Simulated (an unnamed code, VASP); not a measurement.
## One calculation of Pb, two programs

INCAR

```
SYSTEM = Pb
PREC = Accurate
ENCUT = 520
EDIFF = 1E-6
ISMEAR = 0
SIGMA = 0.05
LREAL = .FALSE.
LASPH = .TRUE.
NELM = 100
ALGO = Normal
ISIF = 2
LWAVE = .FALSE.
LCHARG = .FALSE.
GGA = PE
NBANDS = 13
```

KPOINTS

```
Automatic mesh
0
G
  14 14 14
  0 0 0
```

File POSCAR:

```
Pb
1.0
    0.0000000000      2.5202452442      2.5202452442
    2.5202452442      0.0000000000      2.5202452442
    2.5202452442      2.5202452442      0.0000000000
Pb
1
Direct
    0.0000000000      0.0000000000      0.0000000000
```

Input for the unnamed code:

```yaml
crystal:
  lattice:
    - [0.0, 2.5202452365, 2.5202452365]
    - [2.5202452365, 0.0, 2.5202452365]
    - [2.5202452365, 2.5202452365, 0.0]
  atoms:
    - { symbol: Pb, position: [0.0, 0.0, 0.0] }
basis:
  ecutwfc: 420
  ecutrho_ratio: 4
kpoints:
  mp_grid: { grid: [14, 14, 14] }
hamiltonian:
  xc: pbe
scf:
  occupations: { method: gaussian, width: 0.05 }
output:
  forces: true
  stress: true
  eigenvalues: true
```

Alike in both runs: task single point; functional PBE; k mesh 14 × 14 × 14; occupations gaussian, width 0.05 eV; no spin polarisation.

```csv
,VASP,unnamed code
version,VASP 6.6.1,unnamed code
potentials or method,"VASP PAW PBE potentials, release 64 (Pb_d)","scalar-relativistic, plane waves, PAW"
plane-wave cutoff (eV),520,420
valence electrons in the cell,14,14
```

```tsv
	VASP	unnamed code	unnamed code less VASP
gap on the k mesh at the Fermi level (eV)	none	none	-
pressure (GPa)	0.0	0.0	+0.05
```

A gap of «none» marks a metal or a gap that the smearing closes.

The runs have no spin-orbit coupling, so splittings on Pb are missing.
